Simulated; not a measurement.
All numbers below come from DFT PBE, scalar-relativistic, plane waves, PAW, and for the lanthanide a 4f-in-core norm-conserving potential. All cells share a 690 eV cutoff and Γ-centred k meshes spaced about 0.3 Å⁻¹ or finer (0.25 for metals, 2π included). No spin polarisation.

All energies are static (0 K, no zero-point motion).

Compare these two cells of Ho4S, each relaxed at this level.

A.

Space group P-3m1 (No. 164). a = 3.659 Å, b = 3.659 Å, c = 11.974 Å, α = 90.00°, β = 90.00°, γ = 120.00°
| atom | site | symmetry | x | y | z |
| --- | --- | --- | --- | --- | --- |
| Ho | 2d | 3m. | 0.3333 | 0.6667 | 0.8563 |
| Ho | 2d | 3m. | 0.3333 | 0.6667 | 0.3842 |
| S | 1a | -3m. | 0.0000 | 0.0000 | 0.0000 |

B.

Space group R-3m:H (No. 166). a = 3.637 Å, b = 3.637 Å, c = 36.345 Å, α = 90.00°, β = 90.00°, γ = 120.00°
```csv
atom,site,symmetry,x,y,z
Ho,6c,3m,0.6667,0.3333,0.9525
Ho,6c,3m,0.3333,0.6667,0.8725
S,3a,-3m,0.0000,0.0000,0.0000
```

Task: Which is lower in energy, and by how much?

Result: A is lower, by 16 meV/atom. A has space group P-3m1 (No. 164), 27.8 Å³/atom and no gap on its mesh; B has space group R-3m (No. 166), 27.8 Å³/atom and no gap. Counting Ho atoms around S (those within 1.25 times the shortest such distance or 1.15 times the sum of covalent radii), A and B both have S 6. Both come from trial cells of a structure search.

The k mesh leaves some 4 meV/atom of noise in the energy of each metallic cell. With atoms moved at random, A came back. B had no clear such test and can be a saddle point.

The lanthanide is trivalent by construction, without f bands, f moments or other valences.

Wall times, where recorded: PBE cell relaxation (2 runs, 5 atoms), 82 s to 3.4 min each on one thread; PBE phonon run, 5.2 min on 3 threads. They ran on Intel Xeon 6975P-C (Granite Rapids). Launch command of the longest: `dft run input.yaml --threads 3 --pin off --max-ram 8448MiB --backend cpu --events-out ev --progress --plain --runs-dir out`. The times give a sense of scale, and aren't a controlled comparison. The hosts were shared with other jobs. The program was a development build.
